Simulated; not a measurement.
# Formation energy of rocksalt-structured LuN

Computed with an electronic-structure code (plane waves, PAW, 420 eV cutoff): PBE, scalar-relativistic, no spin polarisation, 12×12×12 k-mesh, Gaussian smearing of 0.05 eV; PAW files: the program's generated set soft_2.

The start was a prototype's sites filled with these elements; the Crystallography Open Database holds the compound in this structure.

The structure is cubic, space group Fm-3m (No. 225). Conventional cell: a = 4.762 Å, b = 4.762 Å, c = 4.762 Å, α = 90.00°, β = 90.00°, γ = 90.00°. Lu (site symmetry m-3m) has 6 N at 2.38 Å as nearest neighbours. N (site symmetry m-3m) has 6 Lu at 2.38 Å as nearest neighbours. (Neighbours are counted to 15 % beyond the shortest distance.)

The elements were computed in their standard states (gases as isolated molecules) with the same datasets, cutoff and functional. Total energies depend on the potentials used, so only differences within one code and one set of settings carry meaning.

Energy of the relaxed cell (2 atoms, smearing extrapolated to zero): -15119.950 eV. Elements, in eV/atom: Lu -14732.426, N -384.013.

Q: What is the formation energy?

A: [-15119.950 − (1 × -14732.426 + 1 × -384.013)] / 2 = -1.76 eV/atom, or -169 kJ per mole of atoms.

The value is for 0 K, without zero-point energy and without any correction for the binding of gas molecules. The functional's error in the binding of N₂ enters directly. A negative value shows stability against the elements alone, not against other compounds or structures.

Bader charges against formal ones: Lu +1.86 (+3), N −1.86 (−3). The cations give up 62 % of the formal charge; Bader charges stay under formal ones because the anions' density reaches into the cations' basins, the more so the higher the formal charge and the softer the anion.

Formal charges Lu³⁺, N³⁻ balance and leave closed shells on every ion, yet the run finds no gap: the anions' valence bands overlap the cations' empty bands by 0.1 eV on the mesh. Semilocal functionals make gaps too small, by up to about 1 eV in such compounds, so the real crystal may have a narrow gap or be a semimetal.

Spin–orbit coupling, which matters for such heavy elements, is left out.

Time and hardware: the PBE single point behind this (2 atoms in its input) took 5.8 s on 2 threads of Intel Xeon 6975P-C (Granite Rapids), with a peak memory of 0.39 GiB. Command: `dft run input.yaml --threads 2 --pin off --max-ram 3072MiB --backend cpu --events-out ev --progress --plain --runs-dir out`. The host was shared, so the time is rough. The program was a development build.
